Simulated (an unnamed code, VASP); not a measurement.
Fe in VASP and in the unnamed code

INCAR

```
SYSTEM = Fe
PREC     = Accurate       ! precision mode
ENCUT    = 520            ! plane-wave cutoff, eV
EDIFF    = 1E-6           ! SCF threshold, eV
ISMEAR   = -1             ! smearing method
SIGMA    = 0.1            ! smearing width, eV
LREAL    = .False.        ! projectors in reciprocal space
LASPH    = .True.         ! aspherical terms in the spheres
NELM     = 60             ! most SCF steps
ALGO     = Normal         ! electronic algorithm
ISIF     = 2              ! what is computed and relaxed
LWAVE    = .False.        ! write WAVECAR
LCHARG   = .False.        ! write CHGCAR
GGA      = B5             ! functional
ALDAX    = 1.0          
AGGAX    = 1.0          
AGGAC    = 1.0          
ALDAC    = 0.0          
NBANDS   = 10             ! bands
```

File KPOINTS:

```
Automatic mesh
0
Gamma
  17 17 17
  0 0 0
```

File POSCAR:

```
Fe
1.0
    0.0000000000      1.7484790206      1.7484790206
    1.7484790206      0.0000000000      1.7484790206
    1.7484790206      1.7484790206      0.0000000000
Fe
1
Direct
    0.0000000000      0.0000000000      0.0000000000
```

Input for the unnamed code:

```yaml
crystal:
  lattice:
    - [0.0, 1.7484790206, 1.7484790206]
    - [1.7484790206, 0.0, 1.7484790206]
    - [1.7484790206, 1.7484790206, 0.0]
  atoms:
    - { symbol: Fe, position: [0.0, 0.0, 0.0] }
hamiltonian:
  xc: blyp
  pseudopotentials:
    kind: paw
    paw:
      Fe: "pseudopotentials/Fe.paw"
basis:
  ecutwfc: 420
  fft_grid_basis: typed
kpoints:
  mp_grid: { grid: [17, 17, 17], shift: [0, 0, 0] }
magnetization:
  spin_polarized: false
scf:
  occupations: { method: fermi_dirac, width: 0.1 }
  lower_state_search: "off"
output:
  stress: true
```

Alike in both runs: task single point; functional BLYP; k mesh 17 × 17 × 17; occupations fermi-dirac, width 0.1 eV; no spin polarisation.

|  | VASP | unnamed code |
| --- | --- | --- |
| version | VASP 6.6.1 | unnamed code |
| potentials or method | VASP PAW PBE potentials, release 64 (Fe) | plane waves (420 eV) with PAW, scalar-relativistic |
| plane-wave cutoff (eV) | 520 | 420 |
| valence electrons in the cell | 8 | 16 |

```tsv
	VASP	unnamed code	unnamed code less VASP
pressure (GPa)	0.2	0.1	-0.09
```

The two sets of potentials don't hold the same shells in valence.

Caveats: the PAW data sets were made with another functional, which shifts forces and pressure a little (VASP); the run has no spin polarisation. Spin polarisation is off, so any magnetic state and its effect on volume and gap are missing.
